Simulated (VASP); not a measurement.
# Cu (Cmce) in VASP: a series of runs, part 2 of 2

VASP 6.6.1.

### Step 5. Single point, r2SCAN

This run uses another cell than the first one: it holds 8 atoms, not 4.

Contents of POSCAR:

```
Cu
1.0
    4.5274688734      0.0000000000      0.0000000000
    0.0000000000      4.5274688734      0.0000000000
    0.0000000000      0.0000000000      4.5274688734
Cu
8
Direct
    0.5000000000      0.5000000000      0.5000000000
    0.0000000000      0.0000000000      0.0000000000
    0.2500000000      0.0000000000      0.5000000000
    0.5000000000      0.2500000000      0.0000000000
    0.5000000000      0.7500000000      0.0000000000
    0.7500000000      0.0000000000      0.5000000000
    0.0000000000      0.5000000000      0.7500000000
    0.0000000000      0.5000000000      0.2500000000
```

Contents of INCAR.step1:

```
SYSTEM = Cu
PREC = Accurate
ENCUT = 520
ISMEAR = 0
SIGMA = 0.1
LREAL = .FALSE.
LASPH = .TRUE.
NELM = 100
NBANDS = 54
GGA = PE
ALGO = Normal
EDIFF = 1E-4
LWAVE = .TRUE.
LCHARG = .FALSE.
```

Contents of INCAR.step2:

```
SYSTEM = Cu
PREC = Accurate
ENCUT = 520
EDIFF = 1E-6
ISMEAR = 0
SIGMA = 0.1
LREAL = .FALSE.
LASPH = .TRUE.
NELM = 100
ALGO = Normal
ISIF = 2
LWAVE = .FALSE.
LCHARG = .FALSE.
METAGGA = R2SCAN
LMIXTAU = .TRUE.
NBANDS = 54
ISTART = 1
```

Contents of KPOINTS:

```
regular mesh
0
G
  4 4 4
  0 0 0
```

Potentials or basis: VASP PAW PBE potentials, release 64 (Cu).

On the command line:

```console
cat potpaw_PBE.64/Cu/POTCAR > POTCAR
cp INCAR.step1 INCAR
mpirun -np 1 vasp_std > vasp.out
cp INCAR.step2 INCAR
mpirun -np 1 vasp_std > vasp.out
```

OUTCAR:

```text
SYSTEM = Cu
   PREC = Accurate
   ENCUT = 520
   EDIFF = 1E-6
   ISMEAR = 0
   LREAL = .FALSE.
   LASPH = .TRUE.
   NELM = 100
   ISIF = 2
   METAGGA = R2SCAN
   ISTART = 1

 ion  position               nearest neighbor table
   1  0.500  0.500  0.500-   3 2.53   4 2.53   5 2.53   6 2.53   7 2.53   8 2.53   4 2.53   5 2.53
                             3 2.53   6 2.53   7 2.53   8 2.53
   2  0.000  0.000  0.000-   3 2.53   4 2.53   5 2.53   6 2.53   7 2.53   8 2.53   3 2.53   6 2.53
                             7 2.53   8 2.53   4 2.53   5 2.53
   3  0.250  0.000  0.500-   6 2.26   6 2.26   1 2.53   2 2.53   1 2.53   2 2.53   8 2.77   5 2.77
                             4 2.77   5 2.77   4 2.77   7 2.77   8 2.77   7 2.77
   4  0.500  0.250  0.000-   5 2.26   5 2.26   1 2.53   1 2.53   2 2.53   2 2.53   8 2.77   3 2.77
                             3 2.77   6 2.77   6 2.77   7 2.77   7 2.77   8 2.77
   5  0.500  0.750  0.000-   4 2.26   4 2.26   1 2.53   1 2.53   2 2.53   2 2.53   8 2.77   3 2.77
                             3 2.77   6 2.77   6 2.77   7 2.77   7 2.77   8 2.77
   6  0.750  0.000  0.500-   3 2.26   3 2.26   1 2.53   2 2.53   1 2.53   2 2.53   8 2.77   4 2.77
                             4 2.77   5 2.77   5 2.77   7 2.77   8 2.77   7 2.77
   7  0.000  0.500  0.750-   8 2.26   8 2.26   1 2.53   2 2.53   2 2.53   1 2.53   3 2.77   4 2.77
                             5 2.77   3 2.77   6 2.77   6 2.77   4 2.77   5 2.77
   8  0.000  0.500  0.250-   7 2.26   7 2.26   1 2.53   2 2.53   2 2.53   1 2.53   3 2.77   4 2.77
                             5 2.77   3 2.77   6 2.77   6 2.77   4 2.77   5 2.77

  LATTYP: Found a simple cubic cell.
 ALAT       =     4.5274688734

  Lattice vectors:

 A1 = (   4.5274688734,   0.0000000000,   0.0000000000)
 A2 = (   0.0000000000,   4.5274688734,   0.0000000000)
 A3 = (   0.0000000000,   0.0000000000,   4.5274688734)

Analysis of symmetry for initial positions (statically):
=====================================================================
 Subroutine PRICEL returns:
 Original cell was already a primitive cell.

 Routine SETGRP: Setting up the symmetry group for a
 simple cubic supercell.

 Subroutine GETGRP returns: Found 48 space group operations
 (whereof 24 operations were pure point group operations)
 out of a pool of 48 trial point group operations.

The static configuration has the point symmetry T_h .
[... 144 lines left out ...]
 Gauss-broadening in eV      SIGMA  =   0.10
  energy-cutoff  :      520.00
  volume of cell :       92.80
 maximum number of plane-waves:      2522
 NGX is ok and might be reduce to    36

 number of electron      88.0000047 magnetization

 Free energy of the ion-electron system (eV)
  ---------------------------------------------------
  ext. energy  EPLUGINS =         0.00000000
  ---------------------------------------------------
  free energy    TOTEN  =       -85.88091402 eV

  energy without entropy =      -85.87550078  energy(sigma->0) =      -85.87820740

 E-fermi :   7.6555     XC(G=0): -13.8455

 val. band max:        7.5096175040   @ k =   0.0000   0.0000   0.0000
 cond. band min:       7.6850872653   @ k =   0.5000   0.5000   0.2500
 fundamental gap:      0.1754697613
 Fermi energy:         7.6555438022

 k-point     1 :       0.0000    0.0000    0.0000
  band No.  band energies     occupation
      1      -2.1780      2.00000
      2       2.1560      2.00000
      3       2.1560      2.00000
      4       2.6864      2.00000
      5       3.1679      2.00000
      6       3.1679      2.00000
[... 559 lines left out ...]
     53      20.7515      0.00000
     54      20.7521      0.00000

------------------------ aborting loop because EDIFF is reached ----------------------------------------

  FORCE on cell =-STRESS in cart. coord.  units (eV):
  Direction    XX          YY          ZZ          XY          YZ          ZX
  --------------------------------------------------------------------------------------
  -------------------------------------------------------------------------------------
  Total        1.6778092      1.6778092      1.6778092      0.0000000      0.0000000      0.0000000
  in kB       28.9658797     28.9658797     28.9658797      0.0000000      0.0000000      0.0000000
  external PRESSURE =      28.9658797 kB  Pullay stress =       0.0000000 kB

 VOLUME and BASIS-vectors are now :
 -----------------------------------------------------------------------------
  energy-cutoff  :      520.00
  volume of cell :       92.80
      direct lattice vectors                 reciprocal lattice vectors
     4.527468873  0.000000000  0.000000000     0.220873965  0.000000000  0.000000000
     0.000000000  4.527468873  0.000000000     0.000000000  0.220873965  0.000000000
     0.000000000  0.000000000  4.527468873     0.000000000  0.000000000  0.220873965

 POSITION                                       TOTAL-FORCE (eV/Angst)
 -----------------------------------------------------------------------------------
      2.26373      2.26373      2.26373         0.000000      0.000000     -0.000000
      0.00000      0.00000      0.00000         0.000000      0.000000     -0.000000
      1.13187      0.00000      2.26373         0.000000      0.000000      0.000000
      2.26373      1.13187      0.00000         0.000000     -0.000000     -0.000000
      2.26373      3.39560      0.00000        -0.000000      0.000000     -0.000000
      3.39560      0.00000      2.26373        -0.000000     -0.000000      0.000000
      0.00000      2.26373      3.39560        -0.000000     -0.000000     -0.000000
      0.00000      2.26373      1.13187         0.000000     -0.000000      0.000000
 -----------------------------------------------------------------------------------
    total drift:                                0.000000      0.000000     -0.000000

  FREE ENERGIE OF THE ION-ELECTRON SYSTEM (eV)
  ---------------------------------------------------
  free  energy   TOTEN  =       -85.8809140197 eV

  energy  without entropy=      -85.8755007821  energy(sigma->0) =      -85.87820740
```

OUTCAR.step1:

```text
SYSTEM = Cu
   PREC = Accurate
   ENCUT = 520
   ISMEAR = 0
   LREAL = .FALSE.
   LASPH = .TRUE.
   NELM = 100
[... 808 lines left out ...]
      3.39560      0.00000      2.26373        -0.000000      0.000000      0.000000
      0.00000      2.26373      3.39560        -0.000000     -0.000000      0.000000
      0.00000      2.26373      1.13187         0.000000     -0.000000     -0.000000
 -----------------------------------------------------------------------------------
    total drift:                                0.000000      0.000000     -0.000000

  FREE ENERGIE OF THE ION-ELECTRON SYSTEM (eV)
  ---------------------------------------------------
  free  energy   TOTEN  =       -29.0035283046 eV

  energy  without entropy=      -28.9973706876  energy(sigma->0) =      -29.00044950
```

Run time: 1.9 min. Hardware: 1 thread of Intel Xeon Platinum 8488C (Sapphire Rapids), shared host; peak memory 0.22 GiB.

What came out:

```yaml
Free_energy: -85.8809 eV
Pressure: 2.9 GPa
Band_gap_on_the_k_mesh: none (metal or under the smearing width)
```

Levels at points of the mesh, in eV from the Fermi level:
```csv
k point,band 42,band 43,band 44,band 45,band 46,band 47
"(0.00, 0.00, 0.00)",-0.15,-0.15,-0.15,1.23,1.23,1.42
"(0.50, 0.00, 0.00)",-1.49,0.79,0.79,1.16,1.16,3.02
"(0.50, 0.50, 0.00)",-1.60,-1.60,-1.43,1.23,2.85,2.85
"(0.50, 0.50, 0.50)",-1.03,-1.03,-1.03,-1.03,-1.03,-0.82
```

Caveat: the PAW data sets were made with another functional, which shifts forces and pressure a little.

### Step 6. The runs side by side

| cell | k mesh | mesh quality | gap on the mesh (eV) | pressure (GPa) | largest force (eV/Å) |
| --- | --- | --- | --- | --- | --- |
| Cmce, 11.97 Å³/atom | 6 × 6 × 6 | coarse | none | 95.7 | 11.76 |
| Fmmm, 12.03 Å³/atom | 6 × 6 × 4 | coarse | none | 0.7 | 0.01 |
| Pm-3n, 11.73 Å³/atom | 8 × 8 × 8 | not flagged | none | 0.4 | - |
| Pm-3n, 11.6 Å³/atom | 4 × 4 × 4 | not flagged | none | 2.9 | - |

Alike in all rows: task single point; level r2SCAN; potentials or basis VASP PAW PBE potentials, release 64 (Cu); no spin polarisation; cutoff (eV) 520; smearing gaussian 0.1 eV.

Caveats: some runs use coarse meshes; the PAW data sets were made with another functional, which shifts forces and pressure a little; the pressure on the cell as given is tens of GPa (some runs).

Absolute energies hang on the potentials; compare differences alone.
